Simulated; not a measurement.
# MgCrF6: one geometry, two states

An SCF can end in more than one state. Here MgCrF6, a cell strained and shaken away from equilibrium, is run from each state found earlier: which lies lowest, and what else changes?

Program: an electronic-structure code. Level of theory: DFT, PBE, with U_eff = 4.3 eV on Cr d, plane waves, PAW. These are calculated values, not measurements.

## 1. Geometry

Cell: a = 5.178 Å, b = 5.181 Å, c = 5.362 Å, α = 118.91°, β = 89.92°, γ = 120.05°. First neighbours, in Å: Cr1: 6 F at 1.48 to 2.15; F2: 1 Cr at 1.76, 1 Mg at 1.93; F3: 1 Cr at 2.15, 1 Mg at 2.32; F4: 1 Cr at 1.48, 1 Mg at 2.12; F5: 1 Mg at 2.01, 1 Cr at 2.14; F6: 1 Cr at 1.70, 1 Mg at 1.85; F7: 1 Cr at 1.96, 1 Mg at 2.18; Mg8: 6 F at 1.85 to 2.32.

Its coordinates follow in the input file.

The states: A, Cr1 up (collinear spin); B, no atom with a moment over 0.3 μB (no spin polarisation). Each run reads its own saved solution as saved_state.

## 2. State A: the run

File input.yaml:

```yaml
crystal:
  lattice:
    - [5.17798, -0.003351, 0.002335]
    - [-2.591892, 4.486425, -0.001389]
    - [0.003943, -2.990051, 4.451298]
  atoms:
    - { symbol: Cr, position: [0.988967, 0.967288, 0.987627] }
    - { symbol: F, position: [0.258839, 0.934782, 0.796477] }
    - { symbol: F, position: [0.902384, 0.220974, 0.810891] }
    - { symbol: F, position: [0.72459, 0.583406, 0.807698] }
    - { symbol: F, position: [0.705593, 0.097693, 0.24392] }
    - { symbol: F, position: [0.137046, 0.878523, 0.195026] }
    - { symbol: F, position: [0.33106, 0.477461, 0.254853] }
    - { symbol: Mg, position: [0.436817, 0.016871, 0.505325] }
kpoints:
  mp_grid: { grid: [4, 5, 4], shift: [0.5, 0.5, 0.5] }
magnetization:
  spin_polarized: true
scf:
  occupations: { method: cold, width: 0.0155 }
  lower_state_search: "off"
  max_iter: 200
hamiltonian:
  pseudopotentials: { kind: paw }
  xc: pbe
  hubbard: { projectors: atomic, sites: [{ species: Cr, l: d, u_eff: 4.3 }] }
basis:
  ecutwfc: 420
  fft_grid_basis: typed
output:
  forces: true
  stress: true
  eigenvalues: true
  populations: true
  elf: true
  write_potential: true
  volumetric_format: npy
  dos:
    e_range: [-12, 8]
    de: 0.05
    projected: { site_lists: { Cr: [Cr], F: [F], Mg: [Mg] } }
  write_density: true
checkpoint:
  read: saved_state
```

Run with:

```sh
$ dft run input.yaml --threads 1 --pin off --max-ram 2560MiB --backend cpu --events-out ev --progress --plain --runs-dir out
```

Standard output:

```text
Warning: checkpoint.read: basis.xc_grid differs: saved 1, current 2 (points along each axis for each point of the dense box; where the key is left out runs that use forces, runs that use the stress, dielectric runs by a finite field, finite-displacement phonons, runs of phonons.displacement_patterns under a GGA or a meta-GGA, phonons by method: dfpt, dielectric runs by the response, runs on support functions, runs on PAW files under a meta-GGA or a hybrid on one, runs at kind: all_electron or under a hybrid on a GGA, runs under a text's formulas of a gradient, and runs on PAW files that evaluate rPW86 or Becke's exchange or LYP's correlation can take a finer level, which can go by the root key accuracy; a number is taken as typed: the saved number, typed, holds this deck to the state's level, where the deck is accepted there); the SCF iterates at this deck's level from the saved density; a trajectory continued from that state goes on on another energy surface; basis.xc_grid: 1, typed and accepted, keeps it on the saved one
Warning: RAYON_NUM_THREADS=1 ignored (pool sized by the plan → 1); use --threads N
band count auto-derived: 43 (N_el = 66.0; filled up to band 33; 41 by the electrons, moments and atoms)
Engine: dft, aarch64-unknown-linux-gnu
Pseudopotentials: kind: paw
Pseudopotential: Cr, paw, valence charge 14, recommended cutoff 420 eV (normal), Cr.paw
Pseudopotential: F, paw, valence charge 7, recommended cutoff 420 eV (normal), F.paw
Pseudopotential: Mg, paw, valence charge 10, recommended cutoff 420 eV (normal), Mg.paw
Functional definition: PBE
  parameter kappa = 0.804
  parameter beta = 0.06672455060314922
  exchange = pbe_x(kappa = kappa, mu = beta*pi^2/3)
  correlation = pbe_c(beta = beta)
Crystal: 8 atoms, lattice volume = 103.364 Å³
Basis set: ecut = 420 eV, 2005 PW (Γ), exchange–correlation on 72×72×72 points (8 copies of the dense FFT grid, shifted against one another)
Bands: 43, of which v1, the nominal top of the filled ones, is band 33 counted from 1 (32 counted from 0)
Symmetry: 1 space group operations
Space group: P1 (ITA 1), of the structure as read, at distance tolerance 4.7e-5 Å
k-points: 40 of 80 (time reversal used)
Non-local potential: Cr, projectors of the file, l = 0: 3, l = 1: 2, l = 2: 3, l = 3: 1
Non-local potential: F, projectors of the file, l = 0: 2, l = 1: 2, l = 2: 1
Non-local potential: Mg, projectors of the file, l = 0: 3, l = 1: 2, l = 2: 1
PAW form: soft (Blöchl's): semilocal exchange-correlation on the pseudo side does not see the compensation charge
PAW one-centre angular grid: Cr, 590 points (default); XC on 64 Gauss nodes
PAW one-centre angular grid: F, 110 points (default); XC on 64 Gauss nodes
PAW one-centre angular grid: Mg, 110 points (default); XC on 64 Gauss nodes
Initial density: read from a saved state, or passed on in memory by an earlier SCF of this step, an earlier step, the calling program or the single point that the run made first
Initial wavefunctions: pseudopotential atomic-orbital guess
Functional: x = pbe(κ = 0.804, μ = 0.2195149727645171), c = pbe(β = 0.06672455060314922)
iter 1 solved again at ethr=2.33e-5 eV; its pass at ethr=3.10e-3 eV (dr2=1.54e-2 eV) is discarded
SCF iter   1: F=—  HF=-10149.533190 eV  |F-HF|=—  |Δ(HF+E_count)|=         —  Δρ=9.91e-3 (↑9.91e-3 ↓7.20e-3)  dr2=1.53e-2  dr2_m=1.36e-2  M=2.000 μB ∫|m|=2.322 μB  β_m=0.30  ethr=2.33e-5  ⟨swp⟩=2.7  Hψ=20769  notcnv=0
preconditioner: auto → Resta (q_TF=auto, 2.532 Å⁻¹)  ε∞=3.7  [insulator: Δε(μ)=0.840 eV  Ē_g=15.735 eV  σ=0.015 eV  W_gap=1.00  n_scr=26 (ndim 8)  ℏωp=25.8 eV  f_vac=0.221  D(μ)=0.00/eV (n_scr^D=0)  ε∞_Penn≈3.7  vacuum switching on, ρ_ref=1.8e-2 e/Å³]
spin=Collinear: Resta preconditioning applied to the charge; magnetization (m = ρ↑ − ρ↓) channel mixes plain (no charge-response kernel on spin).
SCF iter   2: F=—  HF=-10149.699946 eV  |F-HF|=—  |Δ(HF+E_count)|=   1.67e-1  S|Δr|=    0.00e0  Δρ=7.01e-3 (↑7.01e-3 ↓5.09e-3)  dr2=7.48e-3  dr2_m=6.74e-3  M=2.000 μB ∫|m|=2.318 μB  β_m=0.65  ethr=2.32e-5  ⟨swp⟩=3.0  Hψ=5969  notcnv=0
SCF iter   3: F=—  HF=-10149.939170 eV  |F-HF|=—  |Δ(HF+E_count)|=   2.39e-1  S|Δr|=    0.00e0  Δρ=5.43e-4 (↑5.43e-4 ↓4.79e-4)  dr2=6.58e-4  dr2_m=1.22e-5  M=2.000 μB ∫|m|=2.314 μB  β_m=0.55  ethr=1.13e-5  ⟨swp⟩=4.2  Hψ=7580  notcnv=0
SCF iter   4: F=—  HF=-10149.939539 eV  |F-HF|=—  |Δ(HF+E_count)|=   3.69e-4  S|Δr|=    0.00e0  Δρ=2.09e-4 (↑2.09e-4 ↓1.31e-4)  dr2=8.66e-5  dr2_m=5.10e-6  M=2.000 μB ∫|m|=2.312 μB  β_m=0.55  ethr=9.98e-7  ⟨swp⟩=2.0  Hψ=5845  notcnv=0
SCF iter   5: F=—  HF=-10149.939655 eV  |F-HF|=—  |Δ(HF+E_count)|=   1.16e-4  S|Δr|=    0.00e0  Δρ=8.87e-5 (↑8.87e-5 ↓7.20e-5)  dr2=2.25e-5  dr2_m=1.18e-6  M=2.000 μB ∫|m|=2.313 μB  β_m=0.71  ethr=1.31e-7  ⟨swp⟩=2.7  Hψ=6222  notcnv=0
SCF iter   6: F=—  HF=-10149.939700 eV  |F-HF|=—  |Δ(HF+E_count)|=   4.51e-5  S|Δr|=    0.00e0  Δρ=6.03e-5 (↑6.03e-5 ↓5.58e-5)  dr2=9.90e-6  dr2_m=8.43e-8  M=2.000 μB ∫|m|=2.312 μB  β_m=0.61  ethr=3.40e-8  ⟨swp⟩=2.0  Hψ=6118  notcnv=0
SCF iter   7: F=—  HF=-10149.939699 eV  |F-HF|=—  |Δ(HF+E_count)|=   1.01e-6  S|Δr|=    0.00e0  Δρ=1.43e-5 (↑1.43e-5 ↓1.28e-5)  dr2=4.07e-7  dr2_m=3.64e-8  M=2.000 μB ∫|m|=2.312 μB  β_m=0.67  ethr=1.50e-8  ⟨swp⟩=2.1  Hψ=5035  notcnv=0
SCF iter   8: F=—  HF=-10149.939700 eV  |F-HF|=—  |Δ(HF+E_count)|=   6.59e-7  S|Δr|=    0.00e0  Δρ=8.62e-6 (↑8.62e-6 ↓6.97e-6)  dr2=1.17e-7  dr2_m=1.26e-8  M=2.000 μB ∫|m|=2.312 μB  β_m=0.77  ethr=1.52e-10  ⟨swp⟩=9.1  Hψ=21862  notcnv=0
SCF iter   9: F=-10149.939700 eV  HF=-10149.939700 eV  |F-HF|=2.43e-8  |Δ(HF+E_count)|=   2.52e-7  S|Δr|=    0.00e0  Δρ=7.40e-6 (↑7.40e-6 ↓4.06e-6)  dr2=6.75e-8  dr2_m=8.38e-9  M=2.000 μB ∫|m|=2.312 μB  ethr=1.52e-10  ⟨swp⟩=8.0  Hψ=20904  notcnv=0
SCF 1 converged in 9 iterations: F = -10149.939700 eV  dr2 = 6.75e-8
this state was not tested for a lower state beside it, because cold or Methfessel-Paxton smearing, or corrected tetrahedra, fill the levels in a way that the test cannot read (fill_not_monotonic; see scf.lower_state_search)
SCF converged after 9 iterations
Magnetization: 2.0000 μB (34.0000 up, 32.0000 down)
Absolute magnetization: 2.3232 μB (∫|ρ↑−ρ↓|, with the PAW one-centre terms)
Spin contamination: 0.0358 ħ² per cell (⟨S²⟩ above its minimum at these occupations)
Per-site moments (μB) at R_I (Å): [(1.340302400567248, 0.6093779585425813), (0.014439738870287083, 0.725850125609256), (-0.0470269094285693, 0.8868966586427653), (0.01677604378702919, 0.6093779585425813), (-0.014442905789552337, 0.8306688722207305), (0.0008340671235164414, 0.7008283181650885), (-0.01803540352062826, 0.8076895697741636), (0.0002312810383155886, 0.7641626554326135)]
Free energy (F): -10149.939700 eV
Harris-Foulkes:  -10149.939700 eV  (|F-HF|=2.43e-8)
Internal energy: -10149.939700 eV  (E = F + TS)
E sigma→0 (E₀):  -10149.939700 eV
Fermi energy:    2.672487 eV
Step filling:    the computed levels leave a gap of 0.8331 eV = 53.7 smearing widths at the electron count; against every level under it full and every level over it empty, smearing changes F+E_penalty+E_count by +9.88e-321 meV and its σ→0 estimate by -1.58e-315 meV
--- Per-component energies (eV) ---
  E_band       = -1035.466891
  E_kinetic    = 1656.559580
  E_local      = -8060.745182  (includes V_loc(G=0)·N_el)
  E_nonlocal   = 615.277634
  E_hartree    = 3121.389356
  E_xc         = -645.385926
  E_vxc        = -826.320682  (∫ρ·V_xc dr)
  E_hubbard    = 4.047675  (on-site DFT+U / exact-exchange correction)
  E_vhub       = -3.000536  (the Hubbard potential's part of the band-sum identity)
  E_paw        = -2689.585100  (= ΣΔE_a)
  E_vpaw       = -660.023784  (= ΣTr[D̂ρ^β])
  E_aug_tail   = 0.012828  (compensation charges beyond the density's cutoff)
  E_ewald      = -4151.510565
  E_smearing   = 0.000000  (= −TS)
  E_closure    = -0.000000  (closes the sum)
  Σ components = -10149.939700   (vs F -10149.939700, Δ=0.00e0)
--- Forces (eV/Å), atoms counted from 1 ---
  atom   1  Cr    -1.40687260    15.73375867     9.12315981
  atom   2  F      1.33442946     0.63334468    -1.66776686
  atom   3  F      0.52042814    -2.07818820    -0.55185983
  atom   4  F     -4.98714874   -11.51778948    -9.15681972
  atom   5  F      1.29577513    -0.14943511    -0.32805629
  atom   6  F      0.88451013    -1.68845210     2.43898216
  atom   7  F     -0.27709117    -0.22632877     0.35646414
  atom   8  Mg     2.63594974    -0.70700049    -0.21417045
  max |Σ_I F_I| component: 9.08e-5 eV/Å
--- Stress (GPa, compression-positive) ---
        5.078140       7.918408       9.411568
        7.918367      20.662315      11.746584
        9.411670      11.746535      16.976596
  P = ⅓ Tr σ = 14.2390 GPa (142.390 kbar)
--- Band table (eV; the first three rows and the last of 80) ---
  k-point 0 ↑: bands = ["-71.3684", "-70.8863", "-43.2968", "-42.7480", "-42.3077", "-37.6790", "-37.6580", "-37.6077", "-22.4668", "-20.8323", "-20.1527", "-18.1753", "-17.7520", "-17.4967", "-5.7668", "-5.4750", "-4.8019", "-4.1654", "-3.6845", "-3.0458", "-1.9850", "-1.5206", "-1.0532", "-0.6749", "-0.3128", "-0.1041", "0.5692", "0.6219", "0.9857", "1.2171", "1.3521", "1.5659", "1.7877", "2.1118", "3.1429", "5.1136", "5.9709", "9.4634", "12.7918", "13.9313", "14.3514", "15.1255", "15.5483"]
  k-point 1 ↑: bands = ["-71.3684", "-70.8863", "-43.2969", "-42.7480", "-42.3076", "-37.6790", "-37.6580", "-37.6078", "-22.4672", "-20.8183", "-20.1706", "-18.1789", "-17.7360", "-17.5302", "-5.7778", "-5.4384", "-4.7853", "-3.9412", "-3.7799", "-2.9661", "-1.9339", "-1.4289", "-1.1496", "-0.6824", "-0.3368", "-0.1860", "0.2822", "0.6168", "1.0045", "1.2286", "1.3184", "1.5116", "1.7412", "2.1653", "3.1671", "5.0856", "5.9315", "10.4437", "11.9750", "13.3673", "14.2117", "15.3815", "15.5632"]
  k-point 2 ↑: bands = ["-71.3684", "-70.8863", "-43.2970", "-42.7480", "-42.3075", "-37.6790", "-37.6580", "-37.6077", "-22.4717", "-20.8132", "-20.1692", "-18.1797", "-17.7251", "-17.5262", "-5.8017", "-5.4490", "-4.8347", "-3.9918", "-3.7604", "-2.9669", "-1.8912", "-1.4941", "-1.1042", "-0.7563", "-0.3104", "-0.1859", "0.4790", "0.6117", "0.9624", "1.2616", "1.3096", "1.5961", "1.8119", "2.1223", "3.1250", "5.0827", "6.0624", "9.5010", "12.8872", "13.4106", "14.2978", "15.2669", "15.9120"]
  k-point 39 ↓: bands = ["-70.8857", "-69.2068", "-41.5781", "-40.8745", "-39.6421", "-37.6787", "-37.6579", "-37.6068", "-22.3082", "-20.7665", "-20.0744", "-18.1955", "-17.7839", "-17.5412", "-5.4379", "-4.6322", "-3.9934", "-3.6808", "-3.1365", "-2.0884", "-1.8308", "-1.2162", "-0.9283", "-0.5525", "-0.2157", "0.0542", "0.6883", "0.7015", "0.9959", "1.2932", "1.4734", "1.7768", "4.6141", "5.7566", "5.9192", "6.1198", "7.1025", "9.6678", "12.6402", "13.3909", "15.1221", "15.2610", "15.7334"]
Occupation matrices written to <dir>
--- Löwdin populations: 8 sites ---
  site symbol       q [e]    m [muB]
     0     Cr     12.3263     1.9107
     1      F      7.5176     0.0312
     2      F      7.5968    -0.0467
     3      F      7.2286     0.0385
     4      F      7.6470    -0.0112
     5      F      7.4656     0.0130
     6      F      7.5871    -0.0174
     7     Mg      8.3225     0.0017
  spilling = 0.004673 (of n_electrons = 66.000000)
```

It took 67 s on 1 thread of Arm Neoverse V1, shared host; peak memory 0.56 GiB.

## 3. What state A looks like

Counts of states in windows (eV from the Fermi level; tetrahedra), total and projected:

```tsv
from	to	total	up	down	Cr d	F p
-9.0	-8.0	3.00	2.00	1.00	0.68	2.16
-8.0	-7.0	2.00	1.00	1.00	0.34	1.62
-7.0	-6.0	4.00	2.00	2.00	0.72	3.17
-6.0	-5.0	2.00	1.00	1.00	0.27	1.66
-5.0	-4.0	4.00	2.00	2.00	0.21	3.73
-4.0	-3.0	5.46	2.45	3.01	0.16	5.16
-3.0	-2.0	5.97	3.15	2.82	0.43	5.41
-2.0	-1.0	8.87	4.40	4.47	0.37	8.39
-1.0	0.0	2.69	2.00	0.69	0.53	2.12
0.0	1.0	1.00	1.00	0.00	0.64	0.32
1.0	2.0	0.89	0.00	0.89	0.67	0.18
2.0	3.0	1.11	1.00	0.11	0.72	0.32
3.0	4.0	4.00	1.00	3.00	2.93	0.79
```

On the mesh the valence top lies at -0.43 eV and the conduction bottom at 0.41 eV on this scale.

By element, from the tables in the log (a charge is positive for electrons lost): Löwdin charges also hold the electrons that the projection spills.

```tsv
element	atoms	Löwdin charge (e)	sphere moment, size (μB)
Cr	1	+1.67	1.34
F	6	-0.65 to -0.23	0.00 to 0.05
Mg	1	+1.68	0.00
```

Löwdin charges rest on a small set of atomic orbitals that misses 0.5 % of the electrons, so they need not add up to the cell's charge and can differ from Bader's even in sign.

Occupation eigenvalues of the Hubbard shells:

```tsv
atom	shell	spin	eigenvalues
Cr1	d	up	0.46 0.49 0.54 0.97 0.97
Cr1	d	down	0.20 0.29 0.34 0.41 0.49
```

The main site moments: Cr1 up.

(Part 1 of 2 ends here.)
